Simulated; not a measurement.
# YbPd (CsCl type): zero-pressure volume and bulk modulus with PBE + D3(BJ)-ATM

An exercise on one series of results from a longer session: the logs are not shown, and one member is left open.

Method: DFT PBE + D3(BJ)-ATM, scalar-relativistic, plane waves, PAW.

1 further run of the same task is left out (it didn't finish).

### Starting point

Symmetry: Pm-3m, No. 221, cubic system. Conventional cell: a = 3.447 Å, b = 3.447 Å, c = 3.447 Å, α = 90.00°, β = 90.00°, γ = 90.00°. Yb (site symmetry m-3m) is surrounded by 8 Pd at 2.99 Å. Pd (site symmetry m-3m) is surrounded by 8 Yb at 2.99 Å.

As a file:

```xyz
2
Lattice="3.4470 0.0000 0.0000 0.0000 3.4470 0.0000 0.0000 0.0000 3.4470" Properties=species:S:1:pos:R:3 pbc="T T T"
Yb    0.0000    0.0000    0.0000
Pd    1.7235    1.7235    1.7235
```

At PBE, an earlier run found 3.93 GPa for this cell of 20.478 Å³/atom (8×8×8 mesh), metallic. The cell is compressed at this level.

Set-up of the first run:

input.yaml

```yaml
crystal:
  lattice:
    - [3.4470001228, 0.0, 0.0]
    - [0.0, 3.4470001228, 0.0]
    - [0.0, 0.0, 3.4470001228]
  atoms:
    - { symbol: Yb, position: [0.0, 0.0, 0.0] }
    - { symbol: Pd, position: [0.5, 0.5, 0.5] }
basis:
  ecutwfc: 420
  ecutrho_ratio: 4
kpoints:
  mp_grid: { grid: [8, 8, 8] }
hamiltonian:
  xc: pbe
  dispersion: d3bjatm
scf:
  occupations: { method: gaussian, width: 0.05 }
output:
  forces: true
  stress: true
  eigenvalues: true
```

Started as:

```bash
$ dft run input.yaml --threads 4 --pin off --max-ram 6144MiB --backend cpu --events-out ev --progress --plain --runs-dir out
```

Among the steps run: At the given cell; Stepping to 20.560 Å³/atom; Stepping to 20.637 Å³/atom; Volume × 0.98 of the new zero; Volume × 1.02 of the new zero; Volume × 0.96 of the new zero; Volume × 1.04 of the new zero.

One of the session's tables, all rows but one given; the rest of the session is left out.

It belongs to the step «Energy and pressure against volume». 

| volume (Å³/atom) | energy (meV/atom) | pressure (GPa) |
| --- | --- | --- |
| 19.811 | 8.13 | 3.42 |
| 20.224 | ? | ? |
| 20.637 | 0.00 | 0.00 |
| 21.049 | 2.01 | -1.44 |
| 21.462 | 7.53 | -2.74 |

Estimate the missing values for volume (Å³/atom) = 20.224.

Worked estimate for «energy (meV/atom)». A straight line through the neighbours (19.811, 8.13) and (20.637, 0.00) gives 8.13 + (0.00 − 8.13) × (20.224 − 19.811) / (20.637 − 19.811) = 4.07; a parabola fitted to 3 rows on both sides gives 2.04.

The run gave: energy (meV/atom): 1.88; pressure (GPa): 1.61. In «energy (meV/atom)» the line misses by +2.19 and the parabola by +0.16.

Cost: 8 of the runs behind this (inputs of 2 atoms) needed 0.66 to 0.77 s of wall time each (median 0.7 s), on 4 threads of Arm Neoverse V2. Of these: PBE single point, 0.68 s. The hosts were shared, and the program was a development build.
